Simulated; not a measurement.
Input

```yaml
crystal:
  lattice:
    - [0.0, 5.699889933, 5.699889933]
    - [5.699889933, 0.0, 5.699889933]
    - [5.699889933, 5.699889933, 0.0]
  atoms:
    - { symbol: Cs, position: [0.125, 0.125, 0.125] }
    - { symbol: Cs, position: [0.875, 0.875, 0.875] }
hamiltonian:
  xc: pbe
  pseudopotentials:
    kind: paw
    paw:
      Cs: "pseudopotentials/Cs.paw"
basis:
  ecutwfc: 420
  fft_grid_basis: typed
kpoints:
  mp_grid: { grid: [8, 8, 8], shift: [0, 0, 0] }
magnetization:
  spin_polarized: false
scf:
  occupations: { method: fermi_dirac, width: 0.1 }
```

Output

```
Engine: dft, x86_64-unknown-linux-gnu
Pseudopotentials: kind: paw
Pseudopotential: Cs, paw, valence charge 9, recommended cutoff 420 eV (normal) 
Functional definition: PBE
  parameter kappa = 0.804
  parameter beta = 0.06672455060314922
  exchange = pbe_x(kappa = kappa, mu = beta*pi^2/3)
  correlation = pbe_c(beta = beta)
Crystal: 2 atoms, lattice volume = 370.365 Å³
Basis set: ecut = 420 eV, 7239 PW (Γ)
Bands: 13, of which v1, the nominal top of the filled ones, is band 9 counted from 1 (8 counted from 0)
Symmetry: 48 space group operations
Space group: Fd-3m (ITA 227), of the structure as read, at distance tolerance 7.2e-5 Å
k-points: 29 of 512
Non-local potential: Cs, projectors of the file, l = 0: 3, l = 1: 2, l = 2: 2, l = 3: 2
PAW form: soft (Blöchl's): semilocal exchange-correlation on the pseudo side does not see the compensation charge
PAW one-centre angular grid: Cs, 194 points (default); XC on 64 Gauss nodes
Initial density: superposition of atomic densities (neutral atoms: chi_scale 0, normalization atom), corrected by the library's trained network
Initial wavefunctions: pseudopotential atomic-orbital guess
Functional: x = pbe(κ = 0.804, μ = 0.2195149727645171), c = pbe(β = 0.06672455060314922)
SCF iter   1: F=—  HF=-11341.047378 eV  |F-HF|=—  |Δ(HF+E_count)|=         —  Δρ=5.74e-4  dr2=5.92e-3  ethr=1.77e-3  ⟨swp⟩=6.4  Hψ=2500  notcnv=0
SCF iter   2: F=—  HF=-11341.050219 eV  |F-HF|=—  |Δ(HF+E_count)|=   2.84e-3  Δρ=3.75e-4  dr2=3.32e-3  ethr=3.29e-5  ⟨swp⟩=2.9  Hψ=917  notcnv=0
SCF iter   3: F=—  HF=-11341.052626 eV  |F-HF|=—  |Δ(HF+E_count)|=   2.41e-3  Δρ=1.92e-4  dr2=1.14e-3  ethr=1.85e-5  ⟨swp⟩=2.0  Hψ=457  notcnv=0
SCF iter   4: F=—  HF=-11341.053111 eV  |F-HF|=—  |Δ(HF+E_count)|=   4.85e-4  Δρ=1.08e-4  dr2=1.24e-4  ethr=6.34e-6  ⟨swp⟩=3.0  Hψ=655  notcnv=0
SCF iter   5: F=—  HF=-11341.053335 eV  |F-HF|=—  |Δ(HF+E_count)|=   2.25e-4  Δρ=3.40e-5  dr2=1.88e-5  ethr=6.86e-7  ⟨swp⟩=3.0  Hψ=681  notcnv=0
SCF iter   6: F=—  HF=-11341.053350 eV  |F-HF|=—  |Δ(HF+E_count)|=   1.44e-5  Δρ=9.54e-6  dr2=4.36e-7  ethr=1.04e-7  ⟨swp⟩=3.0  Hψ=691  notcnv=0
SCF iter   7: F=-11341.053352 eV  HF=-11341.053352 eV  |F-HF|=1.33e-7  |Δ(HF+E_count)|=   1.78e-6  Δρ=2.60e-6  dr2=5.59e-8  ethr=5.56e-10  ⟨swp⟩=3.0  Hψ=994  notcnv=0
SCF 1 converged in 7 iterations: F = -11341.053352 eV  dr2 = 5.59e-8
SCF converged after 7 iterations
Free energy (F): -11341.053352 eV
Harris-Foulkes:  -11341.053352 eV  (|F-HF|=1.33e-7)
Internal energy: -11340.988579 eV  (E = F + TS)
E sigma→0 (E₀):  -11341.020965 eV
Entropy (-TS):   -0.064773 eV (-32.386 meV/atom)
Fermi energy:    0.682608 eV
--- Per-component energies (eV) ---
  E_band       = -219.276145
  E_kinetic    = 280.638051
  E_local      = -1034.339624  (includes V_loc(G=0)·N_el)
  E_nonlocal   = 60.584572
  E_hartree    = 381.762328
  E_xc         = -344.905622
  E_vxc        = -247.961996  (∫ρ·V_xc dr)
  E_paw        = -10133.576714  (= ΣΔE_a)
  E_vpaw       = -41.727419  (= ΣTr[D̂ρ^β])
  E_aug_tail   = -0.000003  (compensation charges beyond the density's cutoff)
  E_ewald      = -551.151568
  E_smearing   = -0.064773  (= −TS)
  E_closure    = 0.000000  (closes the sum)
  Σ components = -11341.053352   (vs F -11341.053352, Δ=0.00e0)
```

Launched by

```sh
dft run input.yaml --threads 1 --pin off --max-ram 3584MiB --backend cpu --events-out ev --progress --plain --runs-dir out
```

On 1 thread of Intel(R) Xeon(R) Platinum 8259CL CPU @ 2.50GHz (Skylake/Cascade Lake) (shared host) this took about 14 s of wall time and 14 s of CPU time.
